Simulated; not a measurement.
Theory: DFT PBE, scalar-relativistic, plane waves, PAW. All cells share a 420 eV cutoff and Γ-centred k meshes spaced about 0.3 Å⁻¹ or finer (0.25 for metals, 2π included). No spin polarisation.

Relaxed structures of HfGa2, with energies over the first row. Coordination counts all near atoms (those within 1.25 times the shortest distance at each site; a plus sign parts nearer from farther groups; a slash parts the counts of unlike sites).

```
#                form             sites  V (Å³/atom)   coordination  ΔE (meV/atom)
1  Cu2Sb type, P4/nmm  Hf 2c; Ga 2a, 2c         17.8  Hf 9, Ga 9/12              0
2              P6/mmm      Hf 1a; Ga 2d         17.6  Hf 14, Ga 3+8             29
```

A further structure, relaxed alike:

```
Hf Ga
1.0
     0.00000    3.71604    3.71604
     3.71604    0.00000    3.71604
     3.71604    3.71604    0.00000
Hf Ga
2 4
Direct
  0.00000 0.00000 0.00000
  0.25000 0.25000 0.25000
  0.62500 0.62500 0.62500
  0.12500 0.62500 0.62500
  0.62500 0.62500 0.12500
  0.62500 0.12500 0.62500
```

Question: Place it among the others.

Answer: It is the lowest, 28 meV/atom below row 1, with space group Fd-3m (No. 227) and 17.1 Å³/atom; it is of the cubic Laves (C15) type. Counting all near atoms, this cell has Hf 16, Ga 6+6 and row 1 has Hf 9, Ga 9/12. Hf is surrounded by 12 Ga at 3.08 Å and 4 Hf at 3.22 Å; Ga has 6 Ga at 2.63 Å and 6 Hf at 3.08 Å.

The k mesh leaves some 4 meV/atom of noise in the energy of each metallic cell. Spin–orbit coupling, which can matter for Hf, is left out. Cells relaxed within their symmetry can be saddle points. The part of the Crystallography Open Database at hand lists HfGa2 in space group No. 141, which no cell shown has. Some candidate types were left out of the draw beforehand, so a known form may be missing.

Wall times, where recorded: PBE cell relaxation (3 runs, 3 to 6 atoms), 42 s to 3 min each on one thread; PBE phonon run, 8.5 min on 3 threads. They ran on Arm Neoverse V2. Launch command of the longest: `dft run input.yaml --threads 3 --pin off --max-ram 7680MiB --backend cpu --events-out ev --progress --plain --runs-dir out`. The times give a sense of scale, and aren't a controlled comparison. The hosts were shared, so the times are rough. The program was a development build.
